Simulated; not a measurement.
**ScB$_{2}$: phonons across the zone**

All numbers below come from DFT PBE, scalar-relativistic, plane waves, PAW. Settings: 420 eV plane-wave cutoff, Γ-centred 18×18×14 mesh, Fermi-Dirac smearing of 0.15 eV. No spin polarisation. Phonons by linear response, acoustic sum rule imposed.

Equilibrium structure at this level:
```
Sc B
1.0
     3.14192    0.00000    0.00000
    -1.57096    2.72098    0.00000
     0.00000    0.00000    3.52724
Sc B
1 2
Direct
  0.00000 0.00000 0.00000
  0.33333 0.66667 0.50000
  0.66667 0.33333 0.50000
```

The cell was relaxed from a distorted copy of a database structure. In a metal, frequencies and elastic constants depend on the k mesh and the smearing, soft modes and shear constants most. The q mesh is coarse, so values between its points are rough.

Force constants from linear response on a 3×3×2 q mesh.

Task: Is the structure dynamically stable on the q mesh?

Result: Yes, on this mesh: no mode is imaginary.

Task: Give the frequencies (cm⁻¹) at the zone-boundary points of high symmetry (interpolated where a point lies off the q mesh).

Result:
```csv
point,q,frequencies
M,0.500 0.000 0.000,264 269 320 470 485 531 664 703 749
K,0.333 0.333 0.000,275 279 279 511 511 644 644 646 708
A,0.000 0.000 0.500,260 260 330 331 331 439 592 774 774
L,0.500 0.000 0.500,259 275 300 485 485 536 677 683 731
H,0.333 0.333 0.500,268 304 304 501 501 638 654 654 705
```

Cost: the PBE phonon run behind this needed 5.5 min on one thread of AMD EPYC 9R45 (Zen 5), with a peak memory of 1.7 GiB. Command: `dft run input.yaml --threads 1 --pin off --max-ram 2560MiB --backend cpu --events-out ev --progress --plain --runs-dir out`. The host was shared, so the time is rough. The program was a development build.
